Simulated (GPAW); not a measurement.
# HgSe in GPAW: convergence with bands over the usual count

Crystal: HgSe.

```
CELL_PARAMETERS angstrom
-1.93371 2.77790 3.23028
1.93371 -2.77790 3.23028
1.93371 2.77790 -3.23028
ATOMIC_POSITIONS crystal
Hg 0.00000 0.50000 0.50000
Se 0.00000 0.00000 0.00000
```

The cell was built by a generator and needn't be a form met in nature.

- Program: GPAW 26.7.0
- Task: convergence study
- Functional: PBEsol
- Potentials or basis: PAW data sets generated in the run's folder for this functional
- Cutoff: 600 eV
- Basis: pw
- k mesh: 5 × 5 × 5
- Occupations: fermi-dirac, width 0.05 eV
- Spin: no spin polarisation

These are the settings of the first run; the series varies bands over the usual count, with any setting tied to it.

Hardware: 1 thread of Arm Neoverse V2, with other jobs on the host.

| bands over the usual count | energy less the tightest run, at zero smearing (meV/atom) | SCF cycles | CPU time (s) | peak memory (GiB) |
| --- | --- | --- | --- | --- |
| 0.72 | 0.00 | 13 | 23 | 0.17 |
| 0.8 | 0.00 | 12 | 24 | 0.17 |
| 0.9 | 0.00 | 11 | 24 | 0.17 |
| 1 | 0.00 | 11 | 26 | 0.18 |
| 1.3 | 0.00 | 10 | 31 | 0.18 |
| 1.7 | 0.00 | 10 | 38 | 0.19 |
| 2.5 | 0.00 | 10 | 53 | 0.2 |

Against the tightest run, the energy stays within 1 meV/atom from 0.72 on. The tightest run that finished is the yardstick and may itself not be fully converged.

Caveat, for the tightest run too: the k mesh is coarse.
